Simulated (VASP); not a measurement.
# AgF in VASP: how settings move the PBEsol single point, part 2 of 2

The system is zincblende AgF, a generated structure that needn't be the ground state.

VASP 6.6.1, plane waves, PAW; reference level PBEsol. The steps go on from the part before.

## (5) Altered input 3

INCAR

```
ENCUT = 520.000000
EDIFF = 1.00e-07
GGA = PS
PREC = Accurate
IBRION = -1
ISIF = 2
NBANDS = 16
NSW = 0
LASPH = .TRUE.
LCHARG = .FALSE.
LWAVE = .FALSE.
LREAL = .FALSE.
NELM = 98
ISMEAR = 1
SIGMA = 0.4
```

KPOINTS

```
KPOINTS created by Atomic Simulation Environment
0
Gamma
8 8 8
0 0 0
```

POSCAR

```
Ag F
 1.0000000000000000
     0.0000000000000000    2.6741814788030553    2.6741814788030553
     2.6741814788030553    0.0000000000000000    2.6741814788030553
     2.6741814788030553    2.6741814788030553    0.0000000000000000
 Ag  F
   1   1
Cartesian
  0.0000000000000000 -0.0000000000000000  0.0000000000000000
  1.3370907394015277  1.3370907394015277  1.3370907394015277
```

Command:

```console
> mpirun -np 1 vasp_std
```

Printed to the terminal (iteration lines stand in OSZICAR):

```text
POSCAR found type information on POSCAR AgF
 POSCAR found :  2 types and       2 ions
 -----------------------------------------------------------------------------
|                                                                             |
|                                                                             |
|     You enforced a specific xc type in the INCAR file but a different       |
|     I HOPE YOU KNOW WHAT YOU ARE DOING!                                     |
|                                                                             |
 -----------------------------------------------------------------------------

 LDA part: xc-table for (Slater+PW92), standard interpolation
 POSCAR, INCAR and KPOINTS ok, starting setup
 FFT: planning ... GRIDC
 FFT: planning ... GRID_SOFT
 FFT: planning ... GRID
 WAVECAR not read
 entering main loop
```

OSZICAR:

```text
N       E                     dE             d eps       ncg     rms          rms(c)
DAV:   1     0.100986889113E+03    0.10099E+03   -0.92977E+03   936   0.104E+03
DAV:   2    -0.452431652995E+01   -0.10551E+03   -0.97400E+02  1056   0.248E+02
DAV:   3    -0.744175999202E+01   -0.29174E+01   -0.29101E+01  1136   0.431E+01
DAV:   4    -0.745368010888E+01   -0.11920E-01   -0.11920E-01  1136   0.292E+00
DAV:   5    -0.745377038389E+01   -0.90275E-04   -0.90275E-04  1168   0.259E-01    0.591E+00
DAV:   6    -0.675178058040E+01    0.70199E+00   -0.18967E+00  1088   0.164E+01    0.406E+00
DAV:   7    -0.671459688031E+01    0.37184E-01   -0.15507E-01   928   0.498E+00    0.252E+00
DAV:   8    -0.670392499688E+01    0.10672E-01   -0.76056E-02   992   0.258E+00    0.737E-01
DAV:   9    -0.670151353766E+01    0.24115E-02   -0.59752E-03  1080   0.752E-01    0.893E-02
DAV:  10    -0.670179939880E+01   -0.28586E-03   -0.25920E-04   984   0.137E-01    0.659E-02
DAV:  11    -0.670183077640E+01   -0.31378E-04   -0.40140E-05  1120   0.517E-02    0.172E-02
DAV:  12    -0.670183220337E+01   -0.14270E-05   -0.12906E-05   976   0.373E-02    0.101E-02
DAV:  13    -0.670183155277E+01    0.65061E-06   -0.19366E-06  1192   0.201E-02    0.121E-03
DAV:  14    -0.670183159324E+01   -0.40474E-07   -0.12640E-07   744   0.428E-03
   1 F= -.67018316E+01 E0= -.67188723E+01  d E =0.511220E-01
```

OUTCAR, selected sections:

```text
k-points           NKPTS =     29   k-points in BZ     NKDIM =     29   number of bands    NBANDS=     16

   NELECT =      18.0000    total number of electrons

   dimension x,y,z NGX =    28 NGY =   28 NGZ =   28
   dimension x,y,z NGXF=    56 NGYF=   56 NGZF=   56

  energy-cutoff  :      520.00
  volume of cell :       38.25
      direct lattice vectors                 reciprocal lattice vectors
     0.000000000  2.674181479  2.674181479    -0.186973100  0.186973100  0.186973100
     2.674181479  0.000000000  2.674181479     0.186973100 -0.186973100  0.186973100
     2.674181479  2.674181479  0.000000000     0.186973100  0.186973100 -0.186973100

 k-points in reciprocal lattice and weights: KPOINTS created by Atomic Simulation Env
   0.00000000  0.00000000  0.00000000       0.002
   0.12500000  0.00000000  0.00000000       0.016
   0.25000000  0.00000000  0.00000000       0.016
   0.37500000  0.00000000  0.00000000       0.016
   0.50000000  0.00000000  0.00000000       0.008
   0.12500000  0.12500000  0.00000000       0.012
   0.25000000  0.12500000  0.00000000       0.047
   0.37500000  0.12500000  0.00000000       0.047
[... 21 more k-points ...]

 E-fermi :   1.2081

 k-point     1 :       0.0000    0.0000    0.0000
  band No.  band energies     occupation
      1     -20.7664      2.00000
      2      -3.2734      2.00000
      3      -3.2734      2.00000
      4      -3.2734      2.00000
      5      -0.2342      2.00000
      6      -0.2342      2.00000
      7       1.0496      1.61602
      8       1.1325      1.31360
      9       1.1325      1.31359
     10       1.1325      1.31359
     11      14.0542      0.00000
     12      14.0542      0.00000
     13      14.0542      0.00000
     14      18.3233      0.00000
     15      18.8301      0.00000
     16      18.8301      0.00000

 k-point     2 :       0.1250    0.0000    0.0000
  band No.  band energies     occupation
      1     -20.7582      2.00000
      2      -3.3233      2.00000
      3      -3.2431      2.00000
      4      -3.2431      2.00000
      5      -0.2448      2.00000
      6      -0.2448      2.00000
      7       0.8375      2.03142
      8       1.1019      1.43249
      9       1.1019      1.43248
     10       1.5958     -0.04324
     11      12.5881      0.00000
     12      14.0568      0.00000
     13      14.0568      0.00000
     14      17.4006      0.00000
     15      18.5645      0.00000
     16      18.5645      0.00000

 k-point     3 :       0.2500    0.0000    0.0000
  band No.  band energies     occupation
      1     -20.7363      2.00000
      2      -3.3743      2.00000
      3      -3.1733      2.00000
      4      -3.1733      2.00000
      5      -0.2423      2.00000
      6      -0.2423      2.00000
      7       0.4159      2.01702
      8       1.0028      1.75460
      9       1.0028      1.75460
     10       2.6911     -0.00000
     11      10.2273      0.00000
     12      13.9769      0.00000
     13      13.9769      0.00000
     14      16.5059      0.00000
     15      18.2883      0.00000
     16      18.2883      0.00000

[... the tables of k-points 4 to 29 left out ...]

  Total       -0.2618906     -0.2618906     -0.2618906      0.0000000      0.0000000     -0.0000000
  in kB      -10.9705356    -10.9705356    -10.9705356      0.0000000      0.0000000     -0.0000000
  external PRESSURE =     -10.9705356 kB  Pullay stress =       0.0000000 kB

 POSITION                                       TOTAL-FORCE (eV/Angst)
 -----------------------------------------------------------------------------------
      0.00000      0.00000      0.00000        -0.000000     -0.000000     -0.000000
      1.33709      1.33709      1.33709         0.000000      0.000000      0.000000
 -----------------------------------------------------------------------------------
    total drift:                                0.000000      0.000000      0.000000

  FREE ENERGIE OF THE ION-ELECTRON SYSTEM (eV)
  ---------------------------------------------------
  free  energy   TOTEN  =        -6.7018315932 eV

  energy  without entropy=       -6.7529535728  energy(sigma->0) =       -6.71887225
```

It took 7.6 s on 1 MPI rank of Intel Xeon 6975P-C, shared host; peak memory 0.16 GiB.

Changed: ISMEAR = 1, SIGMA = 0.4. VASP runs to the end. Against the reference the energy moves by +2.4 meV/atom.

SIGMA is far wider than the level spacing that matters, so electrons are spread over empty bands and the entropy term is large. The result is a little off the converged one.

The cure: use a small SIGMA, or tetrahedra for a static run.

## (6) Side by side

This closing draws on all 2 parts.

| run | changed | ending | energy change (meV/atom) | pressure (GPa) | gap on the mesh (eV; negative: overlap) | electronic steps | time | usable |
| --- | --- | --- | --- | --- | --- | --- | --- | --- |
| ref. | – | converged | 0 | -1.0 | 0.00 | 14 | 8.6 s | yes |
| 1 | ISPIN = 2, MAGMOM = 0.5 0.5 | converged | 0.0 | -0.9 | – | 15 | 16 s | yes |
| 2 | METAGGA = SCAN, NELECT = 18.02, NELM = 79 | converged | – | -0.3 | – | 19 | 39 s | no |
| 3 | ISMEAR = 1, SIGMA = 0.4 | converged | 2.4 | -1.1 | 0.00 | 14 | 7.6 s | no |

Of 3 altered inputs, 2 ended normally on a faulty or unsound input, 1 gave usable results.
